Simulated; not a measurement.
The elements of this relaxed trial crystal are hidden behind letters.

```
lattice vectors (Å)
   3.3148    0.0000    0.0000
  -1.6574    2.8707    0.0000
   0.0000    0.0000    7.9774
fractional positions
X 0.3333 0.6667 0.6819
X 0.6667 0.3333 0.3181
Z 0.0000 0.0000 0.0000
Q 0.6667 0.3333 0.8599
Q 0.0000 0.0000 0.5000
Q 0.3333 0.6667 0.1401
```

Computed with DFT PBE, scalar-relativistic, plane waves, PAW. Plane waves to 420 eV, a 12×12×6 mesh through Γ for the 6-atom cell and 0.02 eV Gaussian smearing; no spin polarisation.

* Space group: P-3m1 (No. 164)
* Conventional cell: a = 3.315 Å, c = 7.977 Å
* Volume per atom: 12.65 Å³
* Density: 5.40 g/cm³
* Formation energy: −1.333 eV/atom
* Gap on the 12×12×6 mesh of the 6-atom cell: 0.51 eV

Energies are uncorrected and count from the elements' standard states at the same level.

Question: X is a d-block element of period 5, Z is a p-block element of period 3 and Q is a p-block element of period 2. Which elements are they?

Answer: X = Y, Z = Al, Q = N, so the formula is Y2AlN3. Density times volume gives a mean mass of 5.40 × 12.65/1.6605 = 41.1 u per atom, and this set has 41.1 u. Around Y lie 6 N at 2.38–2.40 Å and 3 Al at 3.18 Å; Al has 6 N at 2.22 Å and 6 Y at 3.18 Å; N on a site of symmetry 3m has 3 Al at 2.22 Å and 3 Y at 2.38 Å; 1 more site not described. Other sets within the hints have nearly the same mass, so mass alone doesn't settle it; this one was computed.

Kohn–Sham gaps at this level usually fall short of measured ones. A later test with randomly moved atoms came back to the same energy, though modes that don't fit the test's cell weren't probed.

Wall time of the runs with 6 atoms in the input, where recorded: PBE single point, 1.1 s; PBE cell relaxation (2 runs), 10 to 19 s each. They ran on one thread of Intel Xeon 6975P-C (Granite Rapids). Launch command: `dft run input.yaml --threads 1 --pin off --max-ram 2560MiB --backend cpu --events-out ev --progress --plain --runs-dir out`. The times give a sense of scale, and aren't a controlled comparison. The hosts were shared, so the times are rough. The program was a development build.
